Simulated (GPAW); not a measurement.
# RuN (Fm-3m) in GPAW: convergence with smearing width (eV)

Aim: find how far smearing width (eV) must go before the results for RuN settle, at LDA. This setting moves, with any that are tied to it; all else stays.

Everything below comes from runs of GPAW 26.7.0. Logs are shortened: lines on timing, memory, paths and dates and some standing lists are left out, and cuts for length are marked. The log counts tension as positive stress, the text compression.

## Step 1: The crystal as given

It takes space group Fm-3m (No. 225, cubic). Conventional cell: a = 4.510 Å, b = 4.510 Å, c = 4.510 Å, α = 90.00°, β = 90.00°, γ = 90.00°. Ru (site symmetry m-3m) has 6 N at 2.25 Å as nearest neighbours. N (site symmetry m-3m) is surrounded by 6 Ru at 2.25 Å.

The cell comes from a database or a generator and needn't be the stable form of this composition.

## Step 2: With smearing width (eV) 0.5

Contents of run.py:

```python
from ase import Atoms
from ase.dft.bandgap import bandgap
from ase.io import write
from ase.units import GPa
from gpaw import GPAW, PW

atoms = Atoms(['Ru', 'N'],
              cell=[[0.0, 2.25483487, 2.25483487],
                    [2.25483487, 0.0, 2.25483487],
                    [2.25483487, 2.25483487, 0.0]],
              scaled_positions=[[0.5, 0.5, 0.5],
                                [0.0, 0.0, 0.0]],
              pbc=True)

calc = GPAW(mode=PW(800),
            xc='LDA',
            kpts={'size': (10, 10, 10), 'gamma': True},
            occupations={'name': 'marzari-vanderbilt', 'width': 0.5},
            nbands=21,
            convergence={'density': 1e-05, 'energy': 1e-05},
            maxiter=100,
            txt='gpaw.txt')
atoms.calc = calc
energy = atoms.get_potential_energy()
forces = atoms.get_forces()
stress = atoms.get_stress()
calc.write('gs.gpw')
write('result.traj', atoms)
print(f'Energy: {energy:.6f} eV')
print('Forces (eV/A):')
print(forces.round(4))
print('Stress (GPa):', (stress / GPa).round(3))
print('Fermi level:', round(calc.get_fermi_level(), 4), 'eV')
print(f'Gap: {bandgap(calc)[0]:.4f} eV, direct: {bandgap(calc, direct=True)[0]:.4f} eV')
```

Potentials or basis: the program's PAW data sets (release 1.2.1) made for this functional, pw.

Run with:

```bash
> OMP_NUM_THREADS=1 python run.py
```

gpaw.txt:

```text
__  _  _
 | _ |_)|_||  |
 |__||  | ||/\| - 26.7.0

Input parameters:
  mode=PW(ecut=800.0),
  convergence={'density': 1e-05, 'energy': 1e-05},
  kpts=MonkhorstPack(size=(10, 10, 10), gamma=True),
  maxiter=100,
  nbands=21,
  occupations=Occupations(name='marzari-vanderbilt', width=0.5),
  xc=XC(name='LDA')

Diagonalizing LCAO Hamiltonian
Converting LCAO to pw mode

              Ru

       N

Atoms  # Å, Bohr magnetons
|   | symbol |        x |        y |        z |    initial magnetic moments |
|---|--------|----------|----------|----------|-----------------------------|
| 0 |     Ru | 2.254835 | 2.254835 | 2.254835 | ( 0.0000,  0.0000,  0.0000) |
| 1 |      N | 0.000000 | 0.000000 | 0.000000 | ( 0.0000,  0.0000,  0.0000) |

Unit cell  # Å
| periodic |        x |        y |        z |  lengths |    angles |
|----------|----------|----------|----------|----------|-----------|
|      yes | 0.000000 | 2.254835 | 2.254835 | 3.188818 | 60.000000 |
|      yes | 2.254835 | 0.000000 | 2.254835 | 3.188818 | 60.000000 |
|      yes | 2.254835 | 2.254835 | 0.000000 | 3.188818 | 60.000000 |

Number of symmetries: 48
Symmetry operations  # r_c * U_cc + t_c -> r_c
|    | kind |            matrix            |
|----|------|------------------------------|
|  0 |  σ   |  1, 0, 0,  1, 0,-1,  1,-1, 0 |
|  1 |  C2  |  1, 0, 0,  1,-1, 0,  1, 0,-1 |
|  2 |  E   |  1, 0, 0,  0, 1, 0,  0, 0, 1 |
|  3 |  σ   |  1, 0, 0,  0, 0, 1,  0, 1, 0 |
|  4 |  C4  |  1, 0,-1,  1, 0, 0,  1,-1, 0 |
|  5 |  S6  |  1, 0,-1,  1,-1, 0,  1, 0, 0 |
|  6 |  σ   |  1, 0,-1,  0, 1,-1,  0, 0,-1 |
|  7 |  C3  |  1, 0,-1,  0, 0,-1,  0, 1,-1 |
|  8 |  S6  |  1,-1, 0,  1, 0, 0,  1, 0,-1 |
|  9 |  C4  |  1,-1, 0,  1, 0,-1,  1, 0, 0 |
| 10 |  C3  |  1,-1, 0,  0,-1, 1,  0,-1, 0 |
| 11 |  σ   |  1,-1, 0,  0,-1, 0,  0,-1, 1 |
| 12 |  σ   |  0, 1, 0,  1, 0, 0,  0, 0, 1 |
| 13 |  C4  |  0, 1, 0,  0, 1,-1, -1, 1, 0 |
| 14 |  C3  |  0, 1, 0,  0, 0, 1,  1, 0, 0 |
| 15 |  S6  |  0, 1, 0, -1, 1, 0,  0, 1,-1 |
| 16 |  C2  |  0, 1,-1,  1, 0,-1,  0, 0,-1 |
| 17 |  σ   |  0, 1,-1,  0, 1, 0, -1, 1, 0 |
| 18 |  S4  |  0, 1,-1,  0, 0,-1,  1, 0,-1 |
| 19 |  C4  |  0, 1,-1, -1, 1, 0,  0, 1, 0 |
| 20 |  C3  |  0, 0, 1,  1, 0, 0,  0, 1, 0 |
| 21 |  σ   |  0, 0, 1,  0, 1, 0,  1, 0, 0 |
[... 137 lines left out ...]
  Trust region scale: 1.0
  Backstep threshold: 4.0
  History deletion threshold: 6.0
  Fourier metric: weight=20.0, sigma=0.015

occupation numbers:
  Marzari-Vanderbilt:
    width: 0.5000  # eV

poisson solver:
  ecut: 6400.0  # eV

xc functional:
  name: None

convergence criteria:
- Maximum integral of absolute [dens]ity change: 1e-05 electrons / valence electron
- Maximum [total energy] change in last 3 cyles: 1e-05 eV / valence electron
- Maximum integral of absolute [eigenst]ate change: 4e-08 eV^2 / valence electron
maximum number of iterations: 100

SCF iterations
|iter     | |      energy | eigst |  dens |
|---------|-|-------------|-------|-------|
|iter:   1| |  -20.306565 | +0.11 |       |
|iter:   2| |  -19.334472 | -2.21 | -0.93 |
|iter:   3| |  -18.073131 | -1.72 | -1.03 |
|iter:   4| |  -18.024144 | -3.22 | -1.66 |
|iter:   5| |  -18.012033 | -3.24 | -1.87 |
|iter:   6| |  -18.007250 | -4.08 | -2.23 |
|iter:   7| |  -18.007148 | -5.49 | -2.90 |
|iter:   8| |  -18.007147c| -7.11 | -3.67 |
|iter:   9| |  -18.007146c| -8.05c| -4.16 |
|iter:  10| |  -18.007146c| -9.05c| -5.40c|

Converged in 10 steps
Energy contributions relative to reference atoms: (reference = -124594.289399)

Energy contributions:
  Kinetic:         -11.108818
  Coulomb:           5.489043
  Zero:             -0.308419
  External:          0.000000
  Xc:              -12.055454
  Entropy:          -0.023498
  Spinorbit:         0.000000
  ----------------------------
  Free energy:     -18.007146
  Extrapolated:    -18.007146

dipole moment: (-11.211376, -11.211376, -11.211376)  # |e|*Ang

Fermi level: 10.138
Eigenvalues  # (at kpt = [0.000, 0.000, 0.000])
| band index |      eig [eV] | occ [0-2] |
|------------|---------------|-----------|
|          0 |       -62.731 |     2.000 |
|        ... |               |           |
|          5 |         7.716 |     2.000 |
|          6 |         7.716 |     2.000 |
|          7 |         7.716 |     2.000 |
|          8 |         8.141 |     2.000 |
|          9 |         8.141 |     2.000 |
|         10 |         8.141 |     2.000 |
[... 8 lines left out ...]
|         19 |        33.945 |     0.000 |
|         20 |        33.945 |     0.000 |

No gap
No difference between direct/indirect transitions

Forces  # eV/Ang
|        x |        y |        z |
|----------|----------|----------|
|  0.00000 |  0.00000 | -0.00000 |  # Ru   0
| -0.00000 | -0.00000 |  0.00000 |  # N    1

Stress tensor  # eV/Ang^3
|         x |         y |         z |
|-----------|-----------|-----------|
|  0.286692 | -0.000000 | -0.000000 |
| -0.000000 |  0.286692 |  0.000000 |
| -0.000000 |  0.000000 |  0.286692 |

# Writing to gs.gpw (mode='')
```

stdout:

```text
Energy: -18.007146 eV
Forces (eV/A):
[[ 0.  0. -0.]
 [-0. -0.  0.]]
Stress (GPa): [45.933 45.933 45.933  0.    -0.    -0.   ]
Fermi level: 10.1382 eV
Gap: 0.0000 eV, direct: 0.0000 eV
```

Run time: 28 s. Hardware: 1 thread of Arm Neoverse V1, shared host; peak memory 0.16 GiB.

Results:

| Quantity | Value |
| --- | --- |
| Free energy | -18.0071 eV |
| Pressure | -45.9 GPa |
| Band gap on the k mesh | none (metal or under the smearing width) |

## Step 3: With smearing width (eV) 0.3

run.py, as its differences from that of step 2:

```diff
@@ -17,3 +17,3 @@
             kpts={'size': (10, 10, 10), 'gamma': True},
-            occupations={'name': 'marzari-vanderbilt', 'width': 0.5},
+            occupations={'name': 'marzari-vanderbilt', 'width': 0.3},
             nbands=21,
```

Potentials or basis: the program's PAW data sets (release 1.2.1) made for this functional, pw.

Run with:

```bash
> OMP_NUM_THREADS=1 python run.py
```

Run time: 28 s. Hardware: 1 thread of Arm Neoverse V1, shared host; peak memory 0.16 GiB.

What came out:

```yaml
Free_energy: -17.9972 eV
Pressure: -45.8 GPa
Band_gap_on_the_k_mesh: none (metal or under the smearing width)
```

## Step 4: With smearing width (eV) 0.2

run.py, as its differences from that of step 3:

```diff
@@ -17,3 +17,3 @@
             kpts={'size': (10, 10, 10), 'gamma': True},
-            occupations={'name': 'marzari-vanderbilt', 'width': 0.3},
+            occupations={'name': 'marzari-vanderbilt', 'width': 0.2},
             nbands=21,
```

Run with:

```bash
> OMP_NUM_THREADS=1 python run.py
```

Wall time 28 s (1 thread of Arm Neoverse V1, shared host); peak memory 0.16 GiB.

It converged, with:

```yaml
Free_energy: -17.9859 eV
Pressure: -45.8 GPa
Band_gap_on_the_k_mesh: none (metal or under the smearing width)
```

## Step 5: With smearing width (eV) 0.15

run.py, as its differences from that of step 4:

```diff
@@ -17,3 +17,3 @@
             kpts={'size': (10, 10, 10), 'gamma': True},
-            occupations={'name': 'marzari-vanderbilt', 'width': 0.2},
+            occupations={'name': 'marzari-vanderbilt', 'width': 0.15},
             nbands=21,
```

Run with:

```bash
> OMP_NUM_THREADS=1 python run.py
```

Run time: 28 s. Hardware: 1 thread of Arm Neoverse V1, shared host; peak memory 0.16 GiB.

The run converged. Its results:

```yaml
Free_energy: -17.9792 eV
Pressure: -45.8 GPa
Band_gap_on_the_k_mesh: none (metal or under the smearing width)
```

## Step 6: With smearing width (eV) 0.1

run.py, as its differences from that of step 5:

```diff
@@ -17,3 +17,3 @@
             kpts={'size': (10, 10, 10), 'gamma': True},
-            occupations={'name': 'marzari-vanderbilt', 'width': 0.15},
+            occupations={'name': 'marzari-vanderbilt', 'width': 0.1},
             nbands=21,
```

Potentials or basis: the program's PAW data sets (release 1.2.1) made for this functional, pw.

Run with:

```bash
> OMP_NUM_THREADS=1 python run.py
```

It took 29 s on 1 thread of Arm Neoverse V1, shared host; peak memory 0.16 GiB.

Results (log left out):

```
Free energy            : -17.9735 eV
Pressure               : -45.9 GPa
Band gap on the k mesh : none (metal or under the smearing width)
```

## Step 7: With smearing width (eV) 0.05

run.py, as its differences from that of step 6:

```diff
@@ -17,3 +17,3 @@
             kpts={'size': (10, 10, 10), 'gamma': True},
-            occupations={'name': 'marzari-vanderbilt', 'width': 0.1},
+            occupations={'name': 'marzari-vanderbilt', 'width': 0.05},
             nbands=21,
```

Run with:

```bash
> OMP_NUM_THREADS=1 python run.py
```

Wall time 28 s (1 thread of Arm Neoverse V1, shared host); peak memory 0.16 GiB.

The run converged. Its results:

* Free energy: -17.9703 eV
* Pressure: -45.8 GPa
* Band gap on the k mesh: none (metal or under the smearing width)

## Step 8: With smearing width (eV) 0.025

run.py, as its differences from that of step 7:

```diff
@@ -17,3 +17,3 @@
             kpts={'size': (10, 10, 10), 'gamma': True},
-            occupations={'name': 'marzari-vanderbilt', 'width': 0.05},
+            occupations={'name': 'marzari-vanderbilt', 'width': 0.025},
             nbands=21,
```

Run with:

```bash
> OMP_NUM_THREADS=1 python run.py
```

Run time: 28 s. Hardware: 1 thread of Arm Neoverse V1, shared host; peak memory 0.16 GiB.

It converged, with:

* Free energy: -17.9694 eV
* Pressure: -45.8 GPa
* Band gap on the k mesh: none (metal or under the smearing width)

## Step 9: With smearing width (eV) 0.01

run.py, as its differences from that of step 8:

```diff
@@ -17,3 +17,3 @@
             kpts={'size': (10, 10, 10), 'gamma': True},
-            occupations={'name': 'marzari-vanderbilt', 'width': 0.025},
+            occupations={'name': 'marzari-vanderbilt', 'width': 0.01},
             nbands=21,
```

Potentials or basis: the program's PAW data sets (release 1.2.1) made for this functional, pw.

Run with:

```bash
> OMP_NUM_THREADS=1 python run.py
```

Run time: 29 s. Hardware: 1 thread of Arm Neoverse V1, shared host; peak memory 0.16 GiB.

The run converged. Its results:

```yaml
Free_energy: -17.9690 eV
Pressure: -45.8 GPa
Band_gap_on_the_k_mesh: none (metal or under the smearing width)
```

## Step 10: The series at a glance

| smearing width (eV) | energy less the tightest run, at zero smearing (meV/atom) | pressure (GPa) | SCF cycles | CPU time (s) | peak memory (GiB) |
| --- | --- | --- | --- | --- | --- |
| 0.5 | -19.08 | -45.93 | 10 | 28 | 0.16 |
| 0.3 | -14.09 | -45.85 | 10 | 28 | 0.16 |
| 0.2 | -8.48 | -45.78 | 10 | 28 | 0.16 |
| 0.15 | -5.12 | -45.82 | 10 | 28 | 0.16 |
| 0.1 | -2.28 | -45.86 | 10 | 29 | 0.16 |
| 0.05 | -0.65 | -45.80 | 10 | 28 | 0.16 |
| 0.025 | -0.20 | -45.82 | 10 | 28 | 0.16 |
| 0.01 | 0.00 | -45.82 | 10 | 28 | 0.16 |

Against the tightest run, the energy stays within 1 meV/atom from 0.05 on; the pressure stays within 0.1 GPa from 0.3 on. Narrower smearing needs a denser k mesh, so at a fixed mesh the narrowest width isn't the most accurate. The tightest run that finished is the yardstick and may itself not be fully converged.

Caveats: the pressure on the cell as given is tens of GPa; this smearing can pin the Fermi level at a band edge.
